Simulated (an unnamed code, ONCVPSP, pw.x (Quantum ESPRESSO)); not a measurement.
## Ca (Z = 20): does the ONCV potential hold in the solid?

```
Element                 : calcium (Ca)
Generator               : ONCVPSP 4.0.1.1 (patched build)
Type                    : optimised norm-conserving Vanderbilt (ONCV)
Functional              : PBE
Relativity              : scalar-relativistic
Frozen core             : [Ar]
Valence charge          : 2
Reference configuration : 4s2
Partial waves           : 4s: rc 3.65 bohr, ncon 3, nbas 6, qcut 2.2 1/bohr, 3 projectors, debl 1.5 Ha; p scattering state at 0.44 Ha: rc 3.45 bohr, ncon 4, nbas 8, qcut 2.5 1/bohr, 2 projectors, debl 2.8 Ha; d scattering state at 0.08 Ha: rc 3.95 bohr, ncon 4, nbas 9, qcut 2.3 1/bohr, 3 projectors, debl 3.8 Ha
Local potential         : polynomial inside 2.35 bohr (lpopt 3, dvloc0 0 Ha)
Core correction         : polynomial model core, fcfact 0.25
```

In the p channel the program set the typed energies aside and used 0.050, 2.850 Ha. In the d channel the program set the typed energies aside and used -0.072, 3.728, 7.528 Ha.

Crystal test: sc Ca in pw.x 7.5, no spin, 9³ k-points, Fermi–Dirac smearing 0.01 Ry, cutoffs 50/200 Ry. The reference is all-electron LAPW (unnamed code) with the same functional, mesh and smearing; V0 and B0 come from Birch–Murnaghan fits to the pressures at five volumes. Errors are pseudo minus all-electron; Δ is the rms difference of the E(V) curves that follow from these fits, minima aligned, over ±6 % about the mean V0. Mesh and smearing are coarse, so the numbers serve the comparison and aren't converged zero-temperature values; the lattice is a test structure that the element need not adopt.

```
V (Å³/atom)  P all-electron (GPa)  P pseudo (GPa)
     42.077                  0.56            4.98
     43.185                  0.26            4.39
     44.292                 -0.01            3.89
     45.399                 -0.26            3.46
     46.507                 -0.48            3.08
```

All-electron: a0 = 3.537 Å (V0 = 44.24 Å³/atom), B0 = 10.4 GPa.

Pseudopotential: mean pressure error (GPa): +3.94. The pressure does not cross zero within the volumes sampled, so no fit is given. The largest radius (3.95 bohr) exceeds half the bond length (3.34 bohr), so the spheres overlap, which is one possible source of error among others. This is a poor potential for the solid.

Question: At the middle volume, how do free energy and pressure move when the wave cutoff is lowered (ecutrho kept at four times it)?

Answer:

```json
{"cutoff (Ry)": "22", "shift of F (meV/atom)": "+113.3", "shift of P (GPa)": "+0.27"}
{"cutoff (Ry)": "30", "shift of F (meV/atom)": "+66.2", "shift of P (GPa)": "+0.35"}
{"cutoff (Ry)": "40", "shift of F (meV/atom)": "+6.5", "shift of P (GPa)": "+0.01"}
```

The run at the middle volume (35 k-points, 7 iterations) took about 9.3 s on one core of a shared host (Neoverse-N1, 64 threads, 124 GiB, load 55).
